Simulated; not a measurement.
**La3Tl (antiAuCu3): zero-pressure volume and bulk modulus with r²SCAN + D4**

One table from this session's results is given with a row withheld; the runs are named, their logs left out.

Program: an electronic-structure code. Level of theory: DFT r²SCAN + D4, scalar-relativistic, plane waves, PAW. These are calculated values, not measurements.

## Starting point

It takes space group Pm-3m (No. 221, cubic). The conventional cell has a = 5.060 Å, b = 5.060 Å, c = 5.060 Å, α = 90.00°, β = 90.00°, γ = 90.00°. La (site symmetry 4/mmm) has 8 La at 3.58 Å and 4 Tl at 3.58 Å as nearest neighbours. Tl (site symmetry m-3m) is surrounded by 12 La at 3.58 Å.

As a file:

```xyz
4
Lattice="5.0600 0.0000 0.0000 0.0000 5.0600 0.0000 0.0000 0.0000 5.0600" Properties=species:S:1:pos:R:3 pbc="T T T"
La    0.0000    2.5300    2.5300
La    2.5300    2.5300    0.0000
La    2.5300    0.0000    2.5300
Tl    0.0000    0.0000    0.0000
```

An earlier run on this cell at PBE gave 0.42 GPa at 32.389 Å³/atom (6×6×6 mesh), metallic.

The first run:

The input, input.yaml:

```yaml
crystal:
  lattice:
    - [5.0600023955, 0.0, 0.0]
    - [0.0, 5.0600023955, 0.0]
    - [0.0, 0.0, 5.0600023955]
  atoms:
    - { symbol: La, position: [0.0, 0.5, 0.5] }
    - { symbol: La, position: [0.5, 0.5, 0.0] }
    - { symbol: La, position: [0.5, 0.0, 0.5] }
    - { symbol: Tl, position: [0.0, 0.0, 0.0] }
basis:
  ecutwfc: 500
  ecutrho_ratio: 4
kpoints:
  mp_grid: { grid: [6, 6, 6] }
hamiltonian:
  xc: r2scan
  dispersion: d4
scf:
  occupations: { method: gaussian, width: 0.05 }
output:
  forces: true
  stress: true
  eigenvalues: true
```

The run is started by

```bash
$ dft run input.yaml --threads 4 --pin off --max-ram 6144MiB --backend cpu --events-out ev --progress --plain --runs-dir out
```

Steps of the session up to this table: At the given cell; Stepping to 32.259 Å³/atom; Stepping to 32.182 Å³/atom; Volume × 0.98 of the new zero; Volume × 1.02 of the new zero; Volume × 0.96 of the new zero; Volume × 1.04 of the new zero.

One of the session's tables, all rows but one given; the rest of the session is left out.

It belongs to the step «Energy and pressure against volume». 

| volume (Å³/atom) | energy (meV/atom) | pressure (GPa) |
| --- | --- | --- |
| 30.894 | 7.10 | 1.83 |
| 31.538 | 1.71 | 0.87 |
| 32.182 | 0.00 | 0.00 |
| 32.825 | ? | ? |
| 33.469 | 6.35 | -1.51 |

**Question.** Estimate the row for volume (Å³/atom) = 32.825.

Worked estimate for «energy (meV/atom)». A straight line through the neighbours (32.182, 0.00) and (33.469, 6.35) gives 0.00 + (6.35 − 0.00) × (32.825 − 32.182) / (33.469 − 32.182) = 3.17; a parabola fitted to 3 rows on both sides gives 1.55.

As computed: energy (meV/atom): 1.65; pressure (GPa): -0.79. In «energy (meV/atom)» the line misses by +1.52 and the parabola by -0.10.

Timing: 8 of the runs behind this (inputs of 4 atoms) took 4.6 to 6.2 s of wall time each (median 4.7 s), on 4 threads of Intel Xeon Platinum 8259CL (Skylake/Cascade Lake). Of these: PBE single point, 6.2 s. The hosts were shared, and the program was a development build.
